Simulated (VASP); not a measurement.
# BeTe: supercell bands unfolded

BeTe, F-43m (no. 216), 16 atoms in the cell. PBE, bands of a supercell unfolded onto the primitive cell; PAW potentials Te, Be (PBE set).

## Input

INCAR.step1:
```
SYSTEM = BeTe
ALGO     = Normal         ! electronic algorithm
EDIFF    = 1E-6           ! SCF threshold, eV
ENCUT    = 450            ! plane-wave cutoff, eV
GGA      = PE             ! functional
ISMEAR   = 0              ! smearing method
KPAR     = 2            
LASPH    = .True.         ! aspherical terms in the spheres
LCHARG   = .False.        ! write CHGCAR
LREAL    = .False.        ! projectors in reciprocal space
LWAVE    = .False.        ! write WAVECAR
NBANDS   = 11             ! bands
NELM     = 120            ! most SCF steps
PREC     = Accurate       ! precision mode
SIGMA    = 0.02           ! smearing width, eV
```

INCAR.step2, as INCAR.step1 but for:
```
- KPAR = 2
- LREAL = .False.
- LWAVE = .False.
- NBANDS = 11
+ LREAL = Auto
+ LWAVE = .True.
+ NBANDS = 46
+ NCORE = 4
```

INCAR.step3, as INCAR.step2 but for:
```
- LWAVE = .True.
- NCORE = 4
- NELM = 120
+ ISTART = 1
+ LKPROJ = .True.
+ LWAVE = .False.
+ NELM = 3
+ NPAR = 1
```

KPOINTS.step1:
```
k-points
0
Gamma
  6 6 6
```

KPOINTS.step2:
```
k-points
0
Gamma
  3 3 3
```

POSCAR.prim:
```
BeTe
1.0
    0.0000000000      2.7700000000      2.7700000000
    2.7700000000      0.0000000000      2.7700000000
    2.7700000000      2.7700000000      0.0000000000
Te Be
1 1
Direct
    0.7500000000      0.7500000000      0.7500000000
    0.0000000000      0.0000000000      0.0000000000
```

POSCAR.step1:
```
BeTe
1.0
    0.0000000000      2.7700000000      2.7700000000
    2.7700000000      0.0000000000      2.7700000000
    2.7700000000      2.7700000000      0.0000000000
Te Be
1 1
Direct
    0.7500000000      0.7500000000      0.7500000000
    0.0000000000      0.0000000000      0.0000000000
```

POSCAR.step2:
```
BeTe
1.0
    0.0000000000      5.5400000000      5.5400000000
    5.5400000000      0.0000000000      5.5400000000
    5.5400000000      5.5400000000      0.0000000000
Te Be
8 8
Direct
    0.3750000000      0.3750000000      0.3750000000
    0.3750000000      0.3750000000      0.8750000000
    0.3750000000      0.8750000000      0.3750000000
    0.3750000000      0.8750000000      0.8750000000
    0.8750000000      0.3750000000      0.3750000000
    0.8750000000      0.3750000000      0.8750000000
    0.8750000000      0.8750000000      0.3750000000
    0.8750000000      0.8750000000      0.8750000000
    0.0000000000      0.0000000000      0.0000000000
    0.0000000000      0.0000000000      0.5000000000
    0.0000000000      0.5000000000      0.0000000000
    0.0000000000      0.5000000000      0.5000000000
    0.5000000000      0.0000000000      0.0000000000
    0.5000000000      0.0000000000      0.5000000000
    0.5000000000      0.5000000000      0.0000000000
    0.5000000000      0.5000000000      0.5000000000
```

Commands (each step's output is kept before the next begins):
```
cat potpaw_PBE.64/Te/POTCAR potpaw_PBE.64/Be/POTCAR > POTCAR
cp INCAR.step1 INCAR
cp KPOINTS.step1 KPOINTS
cp POSCAR.step1 POSCAR
mpirun -np 4 vasp_std > vasp.out
rm WAVECAR CHG
cp INCAR.step2 INCAR
cp KPOINTS.step2 KPOINTS
cp POSCAR.step2 POSCAR
mpirun -np 4 vasp_std > vasp.out
cp INCAR.step3 INCAR
mpirun -np 1 vasp_std > vasp.out
```

## Result

- Gap after unfolding (eV): 1.85
- Smallest direct gap after unfolding (eV): 3.56
- Mean change of the direct gaps against the primitive cell (eV): 0.001

Levels next to the gap by k point of the primitive cell, with the weight of each level there (of the pseudo-orbitals, which aren't normalised, so it needn't be 1 for a state of one k point):

| k point | Highest filled (eV) | Weight | Lowest empty (eV) | Weight | Gap there in the primitive cell (eV) |
|---|---|---|---|---|---|
| (0, 0, 0) | 5.67 | 1.10 | 9.23 | 0.98 | 3.56 |
| (0.167, 0, 0) | 5.25 | 1.09 | 9.23 | 1.11 | 3.97 |
| (0.167, 0.167, 0) | 4.57 | 1.08 | 8.62 | 1.00 | 4.05 |
| (-0.333, 0, 0) | 4.67 | 1.08 | 8.98 | 1.15 |  |
| (-0.5, 0, 0) | 4.45 | 1.08 | 8.88 | 1.16 | 4.43 |
| (-0.333, -0.333, 0) | 3.30 | 1.07 | 7.83 | 1.03 |  |
| (-0.5, -0.5, 0) | 2.83 | 1.06 | 7.51 | 1.05 | 4.68 |
| (-0.167, 0.167, 0) | 5.11 | 1.09 | 9.81 | 1.09 | 4.70 |
| (0.333, 0.167, 0) | 3.98 | 1.07 | 8.87 | 1.03 | 4.89 |
| (-0.333, -0.5, 0) | 3.14 | 1.07 | 8.12 | 1.04 |  |
| (0.333, -0.333, 0) | 3.59 | 1.07 | 8.63 | 1.04 |  |
| (-0.333, 0.167, 0) | 4.39 | 1.08 | 9.45 | 1.06 | 5.06 |
| (0.167, -0.5, 0) | 3.92 | 1.07 | 9.06 | 1.05 |  |
| (0.333, 0.167, -0.5) | 3.53 | 1.07 | 9.61 | 1.03 |  |
| (-0.333, 0.167, -0.5) | 2.35 | 1.05 | 9.35 | 1.05 |  |
| (-0.167, 0.167, -0.5) | 3.07 | 1.06 | 10.11 | 1.01 |  |

Limits: spin-orbit coupling is left out, which changes bands, gaps and masses where heavy elements take part.

VASP 6.6.1 took 27 s on 4 cores (AMD EPYC 9R45 (Zen 5)), a shared host.
